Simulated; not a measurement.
## Property card of a GaGe sheet

The structure comes from a generated guess, relaxed at this level; another structure or a mixture of phases may lie lower.

The calculation used DFT PBE, scalar-relativistic, plane waves, PAW. Settings: cutoff 420 eV, Γ-centred mesh 18×18×1 on the computed 2-atom cell, Gaussian smearing of 0.10 eV; no spin polarisation.

This is a two-dimensional sheet: the third axis spans vacuum and isn't periodic.

```xyz
2
Lattice="4.2163 0.0000 0.0000 -2.1081 3.6514 0.0000 0.0000 0.0000 23.8919" Properties=species:S:1:pos:R:3 pbc="T T F"
Ga    0.0000    0.0000    7.4994
Ge    2.1081    1.2171    7.5006
```

The zero of energy is the elements' standard structures at the same level; no fitted shifts are applied.

```json
{"Layer group": "p-6m2 (No. 78)", "In-plane cell": "a = 4.216 Å, b = 4.216 Å, γ = 120.0°", "Area per atom": "7.70 Å²", "Thickness between the outermost nuclei": "0.00 Å", "Energy over the elements": "+0.57 eV/atom", "Band gap over mesh and path": "none (metal or semimetal)", "Density of states at the Fermi level": "1.4 states/eV per cell", "Löwdin character within 0.5 eV of the Fermi level": "Ge 4p 67 %, Ga 4p 31 %", "Bader charges (e)": "Ga1 0.25, Ge2 -0.25"}
```

Levels along Γ–M–K–Γ, in eV from the Fermi level, sorted by energy at each point. Points in fractions of the primitive reciprocal vectors: Γ (0.000 0.000 0.000), M (0.500 0.000 0.000), K (0.333 0.333 0.000).
```csv
point,"k (1/Å, with 2π)",band 11,band 12,band 13,band 14,band 15,band 16
Γ,0.000,-9.62,-1.46,0.36,0.36,0.74,3.64
-,0.123,-9.57,-1.41,-0.61,0.25,1.64,3.70
-,0.246,-9.43,-1.73,-1.25,-0.01,2.40,3.86
-,0.369,-9.19,-2.81,-0.99,-0.34,2.61,4.14
-,0.492,-8.88,-3.80,-0.65,-0.64,2.48,4.06
-,0.615,-8.50,-4.66,-0.88,-0.24,2.30,3.27
-,0.738,-8.15,-5.32,-1.03,0.17,2.17,2.63
M,0.860,-7.98,-5.58,-1.08,0.36,2.12,2.35
-,0.931,-7.97,-5.58,-1.21,0.38,2.31,2.35
-,1.002,-7.93,-5.59,-1.50,0.43,2.33,2.78
-,1.073,-7.87,-5.61,-1.86,0.51,2.31,3.44
-,1.144,-7.78,-5.64,-2.19,0.61,2.26,4.19
-,1.215,-7.70,-5.70,-2.44,0.72,2.19,5.00
-,1.286,-7.62,-5.75,-2.60,0.83,2.11,5.57
K,1.357,-7.59,-5.78,-2.65,0.88,2.06,5.52
-,1.499,-7.75,-5.60,-2.48,0.64,2.30,5.56
-,1.641,-8.17,-5.04,-2.04,0.14,2.91,4.80
-,1.783,-8.64,-4.21,-1.45,-0.39,3.69,4.11
-,1.925,-9.05,-3.20,-0.84,-0.81,3.46,4.28
-,2.067,-9.36,-2.04,-1.18,-0.21,2.75,3.93
-,2.209,-9.55,-1.39,-0.78,0.21,1.79,3.71
Γ,2.351,-9.62,-1.46,0.36,0.36,0.74,3.64
```

The last run used an 18×18×1 mesh for its 2-atom cell and Gaussian smearing of 0.10 eV.

One of the runs behind this, the PBE single point (2 atoms in its input), took 3.9 min of wall time on one thread of Intel Xeon at 2.5 GHz (Skylake/Cascade Lake), with a peak memory of 0.69 GiB. Launch command: `dft run input.yaml --threads 1 --pin off --max-ram 2560MiB --backend cpu --events-out ev --progress --plain --runs-dir out`. The host was shared, and the program was a development build.
